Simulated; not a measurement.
Level of theory: DFT PBE, scalar-relativistic, plane waves, PAW. Several structures of Ca2SiN2 were relaxed, and the powder pattern of one of them was computed from 10° to 70° in 2θ (λ = 1.5406 Å; lines under 1 % are left out).

Cu Kα1 powder pattern (kinematic, no thermal factors).
| 2θ (°) | relative intensity |
| --- | --- |
| 17.29 | 75 |
| 18.54 | 81 |
| 25.46 | 2 |
| 26.34 | 6 |
| 31.68 | 100 |
| 34.98 | 25 |
| 37.60 | 66 |
| 39.88 | 4 |
| 41.66 | 26 |
| 42.24 | 14 |
| 44.32 | 14 |
| 45.95 | 1 |
| 52.29 | 29 |
| 54.22 | 20 |
| 55.96 | 3 |
| 57.21 | 4 |
| 57.35 | 8 |
| 57.81 | 2 |
| 60.68 | 25 |
| 61.26 | 1 |
| 64.18 | 24 |
| 66.17 | 13 |
| 67.31 | 1 |

Question: Which structure gives it?
A.

Space group P4/mbm (No. 127). a = 6.212 Å, b = 6.212 Å, c = 3.461 Å, α = 90.00°, β = 90.00°, γ = 90.00°
```
atom  site  symmetry       x       y       z
  Ca    4h      m.2m  0.6469  0.1469  0.5000
  Si    2a     4/m.. 0.0000  0.0000  0.0000
   N    4g      m.2m  0.1777  0.6777  0.0000
```

B.

Space group P-3m1 (No. 164). a = 4.160 Å, b = 4.160 Å, c = 5.292 Å, α = 90.00°, β = 90.00°, γ = 120.00°
| atom | site | symmetry | x | y | z |
| --- | --- | --- | --- | --- | --- |
| Ca | 2d | 3m. | 0.6667 | 0.3333 | 0.7119 |
| Si | 1a | -3m. | 0.0000 | 0.0000 | 0.0000 |
| N | 2d | 3m. | 0.3333 | 0.6667 | 0.7706 |

C.

Space group R-3m:H (No. 166). a = 3.088 Å, b = 3.088 Å, c = 25.714 Å, α = 90.00°, β = 90.00°, γ = 120.00°
```json
{"atom": "Ca", "site": "6c", "symmetry": "3m", "x": "0.6667", "y": "0.3333", "z": "0.1027"}
{"atom": "Si", "site": "3a", "symmetry": "-3m", "x": "0.0000", "y": "0.0000", "z": "0.0000"}
{"atom": "N", "site": "6c", "symmetry": "3m", "x": "0.3333", "y": "0.6667", "z": "0.0387"}
```

D.

Space group P4/mmm (No. 123). a = 4.781 Å, b = 4.781 Å, c = 5.126 Å, α = 90.00°, β = 90.00°, γ = 90.00°
```
atom  site  symmetry       x       y       z
  Ca    2f      mmm. 0.0000  0.5000  0.0000
  Si    1d     4/mmm  0.5000  0.5000  0.5000
   N    2h       4mm  0.5000  0.5000  0.8647
```

Answer: D. Its strongest line, at 2θ = 31.68°, has d = λ/(2 sin θ) = 2.822 Å and is the (1 1 1) reflection of the conventional P4/mmm cell with a = 4.781 Å, c = 5.126 Å. The others have their strongest lines at 41.7° (A); 30.0° (B); 37.9° (C).

The cells needn't be stable.
